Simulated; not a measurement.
A relaxed cell of MgNi3S4 is given with its symmetry left out. The cell was found from a structure generator's guess, not taken from experiment.

Theory: DFT PBE, scalar-relativistic, plane waves, PAW. Cutoff 420 eV, Γ-centred mesh, Gaussian smearing, no spin polarisation.

```cif
data_structure
_symmetry_space_group_name_H-M 'P 1'
_symmetry_Int_Tables_number 1
_cell_length_a 3.4408
_cell_length_b 3.4408
_cell_length_c 9.7129
_cell_angle_alpha 90.000
_cell_angle_beta 90.000
_cell_angle_gamma 90.000
_cell_volume 114.99
loop_
_atom_site_label
_atom_site_type_symbol
_atom_site_fract_x
_atom_site_fract_y
_atom_site_fract_z
_atom_site_occupancy
Mg1 Mg 0.00000 0.00000 0.50000 1
Ni1 Ni 0.00000 0.00000 0.00000 1
Ni2 Ni 0.50000 0.50000 0.24758 1
Ni3 Ni 0.50000 0.50000 0.75242 1
S1 S 0.00000 0.00000 0.22935 1
S2 S 0.50000 0.50000 0.50000 1
S3 S 0.00000 0.00000 0.77065 1
S4 S 0.50000 0.50000 0.00000 1
```

The zero of energy is the elements' standard structures at the same level; no fitted shifts are applied.

**Question.** What space group does it have?

**Answer.** P4/mmm (No. 123), with Mg and Ni ordered on rock salt sites. Conventional cell: a = 3.441 Å, c = 9.713 Å. Around Mg lie 4 S at 2.43 Å and 2 S at 2.63 Å; Ni on a site of symmetry 4/mmm is surrounded by 2 S at 2.23 Å and 4 S at 2.43 Å; Ni on a site of symmetry 4mm is surrounded by 6 S at 2.40–2.45 Å; S on a site of symmetry 4mm has 1 Ni at 2.23 Å, 4 Ni at 2.44 Å and 1 Mg at 2.63 Å; 2 more sites not described.

**Question.** How far does it lie from the elements in energy?

**Answer.** −0.46 eV/atom. It lies below the elements, which doesn't yet make it stable against other compounds or structures.

**Question.** Is it a metal?

**Answer.** Yes, bands cross the Fermi level on the 12×12×4 mesh.

The last run used a 12×12×4 mesh (in the run's order of axes) for its 8-atom cell and Gaussian smearing of 0.10 eV. No Hubbard U is applied to the 3d shell of Ni. The reference form of S is held partly by dispersion forces, which this level lacks. Trial moments died out on the coarse mesh, so the last step has no spin; another magnetic start might hold. Symmetry constrained the relaxation, so the result can be a saddle point.

Wall time of the runs with 8 atoms in the input, where recorded: PBE single point, 2.6 min; PBE cell relaxation (2 runs), 3.2 to 3.9 min each. They ran on one thread of Intel Xeon Platinum 8375C (Ice Lake). Launch command: `dft run input.yaml --threads 1 --pin off --max-ram 2560MiB --backend cpu --events-out ev --progress --plain --runs-dir out`. Each time covers all that its run computed. The hosts were shared with other jobs. The program was a development build.
